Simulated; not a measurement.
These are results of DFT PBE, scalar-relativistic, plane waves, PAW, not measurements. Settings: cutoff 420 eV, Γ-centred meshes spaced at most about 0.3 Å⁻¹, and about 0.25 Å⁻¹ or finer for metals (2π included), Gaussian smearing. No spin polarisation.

These are static total energies at zero pressure.

Compare these two cells of GaAs3, each relaxed at this level.

A.

```xyz
4
Lattice="3.9658 0.0000 0.0000 -1.9829 3.4345 0.0000 0.0000 0.0000 6.7887" Properties=species:S:1:pos:R:3 pbc="T T T"
Ga    0.0000    2.2897    1.0248
As    0.0000    2.2897    3.5622
As    0.0000    0.0000    0.1222
As    1.9829    1.1448    4.7611
```

B.

```xyz
8
Lattice="3.8257 2.2088 3.4444 -3.8257 2.2088 3.4444 0.0000 -4.4175 3.4444" Properties=species:S:1:pos:R:3 pbc="T T T"
Ga    0.0000    0.0000    8.0798
Ga    0.0000    0.0000    2.2533
As    1.8206   -1.0511    5.8096
As    0.0000    2.1023    5.8096
As   -1.8206   -1.0511    5.8096
As   -1.8206    1.0511    4.5235
As    1.8206    1.0511    4.5235
As    0.0000   -2.1023    4.5235
```

Task: Which is lower in energy, and by how much?

Result: A is lower, by 27 meV/atom. A has space group P3m1 (No. 156), 23.1 Å³/atom and a gap of 0.13 eV on its mesh; B has space group R-3m (No. 166), 21.8 Å³/atom and no gap. Counting As atoms around Ga (those within 1.25 times the shortest such distance or 1.15 times the sum of covalent radii; a plus sign parts nearer from farther groups), A has Ga 4 and B has Ga 3+3. A holds As–As nets (shortest 2.58 Å); B holds As–As units of three or more atoms (shortest 2.46 Å). Both come from invented guesses. The lowest form computed isn't among them: it has space group P3m1 (No. 156), 22.9 Å³/atom and lies 26 meV/atom below the best shown.

The k mesh leaves some 4 meV/atom of noise in the energy of each metallic cell. No dispersion correction is applied, so the spacing and binding between layers, chains or molecules are poorly described (P3m1), and this can change margins and order among such cells. Kohn–Sham gaps at this level usually fall short of measured ones. Cells relaxed within their symmetry can be saddle points. Some types were kept out of the candidates beforehand, so the set may lack a known form.
